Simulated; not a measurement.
Sb2Pd, a known structure type with other elements, at an estimated volume

```
Pd Sb
1.0
     6.41049    0.00000    0.00000
     0.00000    6.41049    0.00000
     0.00000    0.00000    6.41049
Pd Sb
4 8
Direct
  0.00000 0.00000 0.00000
  0.50000 0.00000 0.50000
  0.50000 0.50000 0.00000
  0.00000 0.50000 0.50000
  0.38300 0.38300 0.38300
  0.11700 0.61700 0.88300
  0.88300 0.11700 0.61700
  0.61700 0.88300 0.11700
  0.61700 0.61700 0.61700
  0.88300 0.38300 0.11700
  0.11700 0.88300 0.38300
  0.38300 0.11700 0.88300
```

Method: PBE, no spin polarisation; PAW, plane waves to 420 eV, 4×4×4 Γ-centred mesh, cold occupations (width 0.0841 eV), atoms fixed.

**Stress.** The pressure is 9.6 GPa (compression positive), so with the atoms held at these fractions the cell would first expand; the forces are large, so a full relaxation may end otherwise.
**At the Fermi level.** It is a metal, with about 1.6 states/eV a cell as the mean within 0.25 eV of the Fermi level, mostly Sb p (66 %) and Pd d (18 %).
**Forces.** The largest is on Sb6 (and as large on other atoms): 2.22 eV/Å, components (1.28, 1.28, -1.28). It makes 180° with the line to a nearest neighbour, Sb10 at 2.60 Å, pointing away from it.
**Formation energy.** -0.23 eV an atom against the elements' usual phases (free molecules for gases, crystals otherwise, with no correction for O₂ or N₂), so it is bound against them; other compounds may still compete. Relaxing would lower it.

Origin: a known structure type with other elements, at an estimated volume, so it need not be a known compound. Caveats: atoms or cell far from equilibrium.

Time and hardware: the run behind this (12 atoms in its input) took 3.5 min of wall time on one thread (processor not recorded). The program was a development build.
